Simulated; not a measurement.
Relaxed sheet of LuSb:

```yaml
crystal:
  lattice:
    - [4.12937, 0.00000, 0.00000]
    - [0.00000, 4.12937, 0.00000]
    - [0.00000, 0.00000, 28.00000]
  periodic: [true, true, false]
  atoms:
    - { symbol: Lu, position: [0.00000, 0.00000, 0.49999] }
    - { symbol: Sb, position: [0.50000, 0.50000, 0.50001] }
```

Theory: DFT PBE+D3(BJ), scalar-relativistic, plane waves, PAW. Plane waves to 420 eV, a k mesh through Γ of 10×10×1 on the computed 2-atom cell and Gaussian smearing (0.10 eV); no spin polarisation. The sheet is isolated along c (Coulomb cut-off).

Atoms relax at each strain; gaps are the least on the k mesh and, where one was run, the band path; stress is positive in compression; a small gap beside an unstrained semimetal counts as not resolved, since a crossing can lie between the k points. Unstrained, the gap is none (metal or semimetal) and the thickness 0.001 Å.

Under strain along x (y held):

```tsv
strain (%)	ΔE (meV/cell)	σxx (N/m)	σyy (N/m)	gap	thickness (Å)
-2	10.6	1.06	0.78	not resolved	0.001
+2	9.7	-0.97	-0.67	not resolved	0.001
+5	?	?	?	?	?
```

(1) Fill in the missing row.

Spin-orbit coupling is left out, which matters for the bands of heavy elements. The sheet is a generated trial structure of the square type, which may not exist. Gaps are read on the k points sampled, so a band crossing between them can be missed.

Results:

(1) ΔE (meV/cell): 64.2, σxx (N/m): -2.41, σyy (N/m): -1.40, gap: not resolved, thickness (Å): 0.001.

The stresses at ±2 % give C11 = 51 N/m along the strain and C12 = 36 N/m across it. The energy's curvature, (ΔE₊ + ΔE₋)/(ε²·A) with A = 17.05 Å², gives 48 N/m for C11.

Wall-clock times with 2 atoms in the input, where recorded: PBE+D3(BJ) cell relaxation, 34 s; PBE+D3(BJ) relaxation (3 runs), 50 to 56 s each. They ran on 2 threads of Arm Neoverse V1. Launch command: `dft run input.yaml --threads 2 --pin off --max-ram 5632MiB --backend cpu --events-out ev --progress --plain --runs-dir out`. Each time covers all that its run computed. The hosts were shared, and the program was a development build.
